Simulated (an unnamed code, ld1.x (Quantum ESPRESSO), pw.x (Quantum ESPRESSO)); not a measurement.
## Equation-of-state test of one PAW potential (neodymium (Nd))

ld1.x (Quantum ESPRESSO) 7.5 input, shortened:

```
&input
   title='Nd', zed=60., rel=1, dft='PW', iswitch=3,
   config='[Xe] 4f4 5d0 6s2 6p0'
 /
 &inputp
   pseudotype=3, lpaw=.true., tm=.true., lloc=-2, rcloc=3.45,
   nlcc=.true.,
   which_augfun='PSQ', rmatch_augfun_nc=.true.
 /
8
5S  1  0   2.00   0.00  1.90  2.15  0.0
6S  2  0   2.00   0.00  1.90  2.15  0.0
5P  2  1   6.00   0.00  2.40  2.60  0.0
6P  3  1   0.00   0.00  2.40  2.60  0.0
5D  3  2   0.00   0.00  3.20  3.55  0.0
5D  3  2   0.00   0.65  3.20  3.55  0.0
4F  4  3   4.00   0.00  1.45  1.55  0.0
4F  4  3   0.00   1.60  1.45  1.55  0.0
 &test
   configts(1)='4f4 5s2 5p6 5d0 6s2 6p0'
 /
```

Crystal test: diamond Nd in pw.x 7.5, no spin, 8³ k-points, Fermi–Dirac smearing 0.01 Ry, cutoffs 110/880 Ry. The reference is all-electron LAPW (unnamed code) with the same functional, mesh and smearing; V0 and B0 come from Birch–Murnaghan fits to the pressures at five volumes. Errors are pseudo minus all-electron; Δ is the rms difference of the E(V) curves that follow from these fits, minima aligned, over ±6 % about the mean V0. Mesh and smearing are coarse, so the numbers serve the comparison and aren't converged zero-temperature values; the lattice is a test structure that the element need not adopt. Spin polarisation and strong correlation are left out, which matters for this element.

All-electron: a0 = 5.626 Å (V0 = 22.25 Å³/atom), B0 = 134.4 GPa.

Q: How far does the potential miss the all-electron equation of state?

A: mean pressure error (GPa): +39.92. The pressure does not cross zero within the volumes sampled, so no fit is given. The largest radius (3.55 bohr) exceeds half the bond length (2.30 bohr), so the spheres overlap, which is one possible source of error among others. This is a poor potential for the solid. Atomic configuration tests: test run stopped at test 3 of 9 (negative rho).

| V (Å³/atom) | P all-electron (GPa) | P pseudo (GPa) |
| --- | --- | --- |
| 21.145 | 7.84 | 59.79 |
| 21.702 | 3.61 | 48.59 |
| 22.258 | -0.02 | 39.01 |
| 22.814 | -3.14 | 30.84 |
| 23.371 | -5.80 | 23.85 |

Q: At the middle volume, how do free energy and pressure move when the wave cutoff is lowered (ecutrho held at 880 Ry)?

A:

| cutoff (Ry) | shift of F (meV/atom) | shift of P (GPa) |
| --- | --- | --- |
| 50 | +328.7 | -10.11 |
| 66 | +99.5 | -0.04 |
| 88 | +5.8 | -0.40 |

Input at the middle volume:

```
&control
  calculation='scf', prefix='x', pseudo_dir='./', outdir='./tmp', tstress=.true., disk_io='none'
/
&system
  ibrav=0, nat=2, ntyp=1, ecutwfc=110, ecutrho=880, nbnd=23,
  occupations='smearing', smearing='fd', degauss=0.01
/
&electrons
  conv_thr=1e-09, mixing_beta=0.4, electron_maxstep=70
/
ATOMIC_SPECIES
Nd 1.0 Nd.UPF
CELL_PARAMETERS angstrom
  0.00000000 2.81295022 2.81295022
  2.81295022 0.00000000 2.81295022
  2.81295022 2.81295022 0.00000000
ATOMIC_POSITIONS crystal
Nd 0.0000 0.0000 0.0000
Nd 0.2500 0.2500 0.2500
K_POINTS automatic
8 8 8 0 0 0
```

```bash
pw.x < Nd.scf.in > Nd.scf.out
```

Lines of the output:

```
Message from routine setup:
     using ibrav=0 with symmetry is DISCOURAGED, use correct ibrav instead
     lattice parameter (alat)  =       7.5175  a.u.
     unit-cell volume          =     300.4089 (a.u.)^3
     number of electrons       =        28.00
     number of Kohn-Sham states=           23
     kinetic-energy cutoff     =     110.0000  Ry
     charge density cutoff     =     880.0000  Ry
     scf convergence threshold =      1.0E-09
     Exchange-correlation= SLA  PW   NOGX NOGC
     number of k points=    29  Fermi-Dirac smearing, width (Ry)=  0.0100
     iteration #  1     ecut=   110.00 Ry     beta= 0.40
     total energy              =   -1045.74265207 Ry
     estimated scf accuracy    <       4.09741744 Ry
     iteration #  2     ecut=   110.00 Ry     beta= 0.40
     total energy              =   -1045.70846454 Ry
     estimated scf accuracy    <       6.57978436 Ry
     iteration #  3     ecut=   110.00 Ry     beta= 0.40
     total energy              =   -1047.00432671 Ry
     estimated scf accuracy    <       0.67202968 Ry
     iteration #  4     ecut=   110.00 Ry     beta= 0.40
     total energy              =   -1046.99133317 Ry
     estimated scf accuracy    <       0.14682225 Ry
     iteration #  5     ecut=   110.00 Ry     beta= 0.40
     total energy              =   -1046.99689302 Ry
     estimated scf accuracy    <       0.05361193 Ry
     iteration #  6     ecut=   110.00 Ry     beta= 0.40
     total energy              =   -1047.00384579 Ry
     estimated scf accuracy    <       0.00450055 Ry
     iteration #  7     ecut=   110.00 Ry     beta= 0.40
     total energy              =   -1047.00781028 Ry
     estimated scf accuracy    <       0.00049416 Ry
     iteration #  8     ecut=   110.00 Ry     beta= 0.40
     c_bands:  2 eigenvalues not converged
     c_bands:  2 eigenvalues not converged
     c_bands:  1 eigenvalues not converged
     total energy              =   -1047.01068139 Ry
     estimated scf accuracy    <       0.05353914 Ry
     [... 15 iterations left out ...]
     iteration # 24     ecut=   110.00 Ry     beta= 0.40
     total energy              =   -1047.00668267 Ry
     estimated scf accuracy    <       0.00000344 Ry
     iteration # 25     ecut=   110.00 Ry     beta= 0.40
     total energy              =   -1047.00668282 Ry
     estimated scf accuracy    <       0.00000022 Ry
     iteration # 26     ecut=   110.00 Ry     beta= 0.40
     total energy              =   -1047.00668281 Ry
     estimated scf accuracy    <       0.00000007 Ry
     iteration # 27     ecut=   110.00 Ry     beta= 0.40
     total energy              =   -1047.00668289 Ry
     estimated scf accuracy    <       0.00000005 Ry
     iteration # 28     ecut=   110.00 Ry     beta= 0.40
     total energy              =   -1047.00668290 Ry
     estimated scf accuracy    <       0.00000001 Ry
     iteration # 29     ecut=   110.00 Ry     beta= 0.40
     total energy              =   -1047.00668290 Ry
     estimated scf accuracy    <          2.4E-09 Ry
     iteration # 30     ecut=   110.00 Ry     beta= 0.40
     total energy              =   -1047.00668290 Ry
     estimated scf accuracy    <          3.9E-09 Ry
     iteration # 31     ecut=   110.00 Ry     beta= 0.40
     the Fermi energy is    17.4970 ev
!    total energy              =   -1047.00668291 Ry
     estimated scf accuracy    <          3.8E-10 Ry
     smearing contrib. (-TS)   =      -0.04344982 Ry
     The total energy is F=E-TS. E is the sum of the following terms:
     one-electron contribution =     -34.91909230 Ry
     hartree contribution      =      46.56307318 Ry
     xc contribution           =     -81.15336296 Ry
     ewald contribution        =    -198.62131434 Ry
     one-center paw contrib.   =    -778.83253666 Ry
     convergence has been achieved in  31 iterations
          total   stress  (Ry/bohr**3)                   (kbar)     P=      390.09
     Message from routine punch:
     Nothing written, as per user request (disk_io='none')
```

The run at the middle volume (29 k-points, 31 iterations) took about 5.3 min on one core of a shared host (Intel(R) Xeon(R) 6975P-C, 192 threads, 378 GiB, load 45).
